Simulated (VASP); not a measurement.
Runs of VASP 6.6.1 on CaBeBC. Symmetry: P3m1, No. 156, trigonal system. Conventional cell: a = 3.309 Å, b = 3.309 Å, c = 5.130 Å, α = 90.00°, β = 90.00°, γ = 120.00°. Ca (site symmetry 3m) is surrounded by 3 C at 2.59 Å and 3 B at 2.73 Å. Be (site symmetry 3m) has 3 C at 1.99 Å and 3 B at 2.10 Å as nearest neighbours. B (site symmetry 3m) is surrounded by 1 C at 1.43 Å. Around C (site symmetry 3m) lie 1 B at 1.43 Å. The cell was built by a generator and needn't be a form met in nature.

| level | gap on the mesh (eV) | pressure (GPa) | relaxed volume (Å³/atom) | largest force (eV/Å) |
| --- | --- | --- | --- | --- |
| PBE+dDsC | none | 0.0 | 11.82 | 0.01 |
| PBE | none | 0.0 | 12.19 | - |
| PBE+D2 | none | 0.0 | 11.77 | 0.01 |
| PBE+TS | none | 0.0 | 11.37 | 0.01 |
| PBE+D4 | none | 0.0 | 11.90 | 0.01 |
| PBE+D3(BJ) | none | 0.0 | (a) | 0.01 |
| PBE+rVV10 | none | 0.0 | 12.09 | 0.01 |
| PBE+D3 | none | 0.0 | (b) | - |

Alike in all rows: task relaxation of cell and atoms; potentials or basis VASP PAW PBE potentials, release 64 (Ca_sv, Be, B, C); no spin polarisation; cell relaxed; k mesh 7 × 7 × 4; cutoff (eV) 600; smearing fermi-dirac 0.05 eV.

**Question.** Fill in the values left out.

**Answer.** (a) 11.75; (b) 11.88.

Caveats: pairwise dispersion overbinds metals, which lowers pressure and volume (some runs); atom-pairwise D2, TS and ULG terms overbind metals (some runs).

A gap of «none» marks a metal or a gap under the smearing width.

Cost: 8 timed runs behind this (inputs of 4 atoms) needed 96 s to 3.9 min of wall time each (median 2.8 min), on one MPI rank of Intel Xeon Platinum 8488C (Sapphire Rapids). Of these: PBE cell relaxation, 96 s; PBE+D4 cell relaxation, 2.2 min; PBE+D3 cell relaxation, 2.5 min; PBE+D2 cell relaxation, 2.6 min; PBE+D3(BJ) cell relaxation, 2.9 min. Each time covers all that its run computed. The hosts were shared, so the times are rough.
